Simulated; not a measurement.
The calculation used DFT PBE, scalar-relativistic, plane waves, PAW. Cutoff 420 eV, Γ-centred meshes of about 0.25 Å⁻¹ or finer for metals and 0.3 Å⁻¹ for insulators (2π included), Gaussian smearing. No spin polarisation.

Temperature and zero-point effects are left out.

Two forms of Sc₃PIr₄ were relaxed alike.

A.

```
Sc P Ir
1.0
    -3.49386    3.49386    2.84865
     3.49386   -3.49386    2.84865
     3.49386    3.49386   -2.84865
Sc P Ir
3 1 4
Direct
  0.75000 0.25000 0.50000
  0.25000 0.75000 0.50000
  0.50000 0.50000 0.00000
  0.00000 0.00000 0.00000
  0.22335 0.22335 0.44671
  0.77665 0.77665 0.55329
  0.22335 0.77665 0.00000
  0.77665 0.22335 0.00000
```

B.

```
Sc P Ir
1.0
    -3.19201    3.19201    3.19201
     3.19201   -3.19201    3.19201
     3.19201    3.19201   -3.19201
Sc P Ir
3 1 4
Direct
  0.00000 0.50000 0.50000
  0.50000 0.00000 0.50000
  0.50000 0.50000 0.00000
  0.00000 0.00000 0.00000
  0.56023 0.56023 0.56023
  0.00000 0.00000 0.43977
  0.00000 0.43977 0.00000
  0.43977 0.00000 0.00000
```

Problem. Which would you expect to be lower, and how large is the difference?

Solution. B is lower, by 120 meV/atom. A has space group I4/mmm (No. 139), 17.4 Å³/atom and no gap on its mesh; B has space group I-43m (No. 217), 16.3 Å³/atom and no gap. Counting Ir or Sc atoms around P (for each partner element, those within 1.25 times its shortest distance or 1.15 times the sum of covalent radii, where it is the nearest in units of that sum or under 1.3; a plus sign parts groups by distance over the sum of covalent radii), A has P 4+2 and B has P 4+6. The denser one is the lower, and pressure would at first widen the difference. Both come from trial cells of a structure search, whose lowest cell (Pmmm, 16.8 Å³/atom) lies 68 meV/atom below the lower of the two.

Spin–orbit coupling, which can matter for Ir, is left out. Trial moments fell under 0.15 μB along the way in I4/mmm and I-43m; another start might hold them. Cells relaxed within their symmetry can be saddle points. Some candidate types were left out of the draw beforehand, so a known form may be missing.

Wall times with 8 atoms in the input, where recorded: PBE single point (2 runs), 36 to 52 s each; PBE cell relaxation (3 runs), 3.6 to 8.5 min each. They ran on one thread of Intel Xeon at 2.5 GHz (Skylake/Cascade Lake). Launch command: `dft run input.yaml --threads 1 --pin off --max-ram 2560MiB --backend cpu --events-out ev --progress --plain --runs-dir out`. This isn't a like-for-like benchmark. The hosts were shared with other jobs. The program was a development build.
